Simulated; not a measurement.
A generator proposed this cell of Mo2H3.

```
CELL_PARAMETERS angstrom
2.30939 -2.24677 0.00000
2.30939 2.24677 0.00000
-1.17317 0.00000 4.62096
ATOMIC_POSITIONS crystal
H 0.70110 0.70110 0.73850
H 0.29890 0.29890 0.26150
H 0.50000 0.50000 0.50000
Mo 0.19130 0.19130 0.79890
Mo 0.80870 0.80870 0.20110
```

Computed with DFT PBE, scalar-relativistic, plane waves, PAW. Plane waves to 420 eV, a k mesh through Γ of 6×6×4 on the computed 5-atom cell and Gaussian smearing (0.10 eV); no spin polarisation.

Formation energies are uncorrected and refer to the elements' standard structures at the same level (H₂ as a molecule).

Task: Estimate its pressure, forces and energy as it stands.

Result: The pressure is -29.1 GPa (the mean over three directions, positive in compression), the largest force is 0.97 eV/Å, and the energy is +0.60 eV/atom against the elements. The shortest distance is 1.28 Å.

Task: Is it a good guess?

Result: A rough one: relaxing gains about 0.39 eV/atom (the start's value is from the coarse mesh, so the gain is rough) in 16 ionic steps and ends at +0.21 eV/atom on the finer mesh. The symmetry stays C2/m (No. 12). The volume per atom shrinks by 18.4 %, from 9.6 to 7.8 Å³. The shortest distance goes from 1.28 Å (H–H) to 1.78 Å (H–H). Conventional cell: a = 4.436 Å, b = 4.045 Å, c = 4.395 Å, β = 96.9°. Around H on a site of symmetry m lie 1 H at 1.78 Å, 2 Mo at 1.86–1.90 Å and 2 Mo at 2.05 Å; H on a site of symmetry 2/m has 2 H at 1.78 Å and 2 Mo at 1.82 Å; around Mo lie 3 H at 1.82–1.90 Å, 2 H at 2.05 Å, 4 H at 2.50–2.55 Å and 5 Mo at 2.82–2.97 Å.

The last run used a 12×12×10 mesh (in the run's order of axes) for its 5-atom cell and Gaussian smearing of 0.10 eV. With hydrogen, zero-point motion can shift formation energies by some tens of meV/atom. The relaxation can't lower the symmetry of the start, and the grade says only how near the guess is to its own end. A structure relaxed within its symmetry needn't be a true minimum. Another cell of Mo2H3 relaxed alike, in P-3m1, lies 212 meV/atom lower, so this cell isn't the stable form at this level.

Wall time of the runs with 5 atoms in the input, where recorded: PBE single point (2 runs), 2.4 to 11 s each; PBE cell relaxation (3 runs), 33 s to 2.8 min each. They ran on one thread of Intel Xeon Platinum 8259CL (Skylake/Cascade Lake). Launch command: `dft run input.yaml --threads 1 --pin off --max-ram 2560MiB --backend cpu --events-out ev --progress --plain --runs-dir out`. Each time covers all that its run computed. The hosts were shared with other jobs. The program was a development build.
